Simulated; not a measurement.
Level of theory: DFT PBE, scalar-relativistic, plane waves, PAW, and for the lanthanide a 4f-in-core norm-conserving potential. All cells share a 690 eV cutoff and Γ-centred k meshes spaced at most about 0.3 Å⁻¹ (about 0.25 or finer for metals, 2π included). No spin polarisation.

Temperature and zero-point effects are left out.

Compare these two cells of Sm3O, each relaxed at this level.

A.

```cif
data_structure
_symmetry_space_group_name_H-M 'P6/mmm'
_symmetry_Int_Tables_number 191
_cell_length_a 5.8445
_cell_length_b 5.8445
_cell_length_c 3.5940
_cell_angle_alpha 90.000
_cell_angle_beta 90.000
_cell_angle_gamma 120.000
_cell_volume 106.32
loop_
_atom_site_label
_atom_site_type_symbol
_atom_site_symmetry_multiplicity
_atom_site_Wyckoff_symbol
_atom_site_fract_x
_atom_site_fract_y
_atom_site_fract_z
_atom_site_occupancy
Sm1 Sm 3 f 0.50000 0.00000 0.00000 1
O1 O 1 a 0.00000 0.00000 0.00000 1
```

B.

```cif
data_structure
_symmetry_space_group_name_H-M 'Pm-3m'
_symmetry_Int_Tables_number 221
_cell_length_a 4.5754
_cell_length_b 4.5754
_cell_length_c 4.5754
_cell_angle_alpha 90.000
_cell_angle_beta 90.000
_cell_angle_gamma 90.000
_cell_volume 95.78
loop_
_atom_site_label
_atom_site_type_symbol
_atom_site_symmetry_multiplicity
_atom_site_Wyckoff_symbol
_atom_site_fract_x
_atom_site_fract_y
_atom_site_fract_z
_atom_site_occupancy
Sm1 Sm 3 c 0.00000 0.50000 0.50000 1
O1 O 1 a 0.00000 0.00000 0.00000 1
```

**Question.** Which would you expect to be lower, and how large is the difference?

**Answer.** B is lower, by 48 meV/atom. A has space group P6/mmm (No. 191), 26.6 Å³/atom and no gap on its mesh; B has space group Pm-3m (No. 221), 23.9 Å³/atom and no gap. Counting Sm atoms around O (those within 1.25 times the shortest such distance or 1.15 times the sum of covalent radii, 1.27 where that leaves under three; the shortest distance is added where it exceeds 1.18 times the sum of covalent radii), A has O 6 and B has O 12 from 3.2 Å. The denser one is the lower, and pressure would at first widen the difference. Even the lower one lies +0.06 eV/atom against the reference forms of the elements (uncorrected), a margin that errors in the energy of the gaseous reference can exceed. In A, around Sm lie 4 Sm at 2.92 Å, 2 O at 2.92 Å and 2 Sm at 3.59 Å; around O lie 6 Sm at 2.92 Å and 2 O at 3.59 Å. In B, Sm has 4 O at 3.24 Å and 8 Sm at 3.24 Å; O has 12 Sm at 3.24 Å. Both come from invented guesses. The lowest form computed isn't among them: it has space group I4/mmm (No. 139), 26.4 Å³/atom and lies 110 meV/atom below the best shown.

In P6/mmm, Pm-3m an odd number of valence electrons (the lanthanide is held trivalent, its 4f shell in the core) allows no gap without spin; another valence of the lanthanide, a larger cell or a magnetic state could open one. Cells relaxed within their symmetry can be saddle points. Some candidate types were left out of the draw beforehand, so a known form may be missing.

The lanthanide is trivalent by construction, without f bands, f moments or other valences.
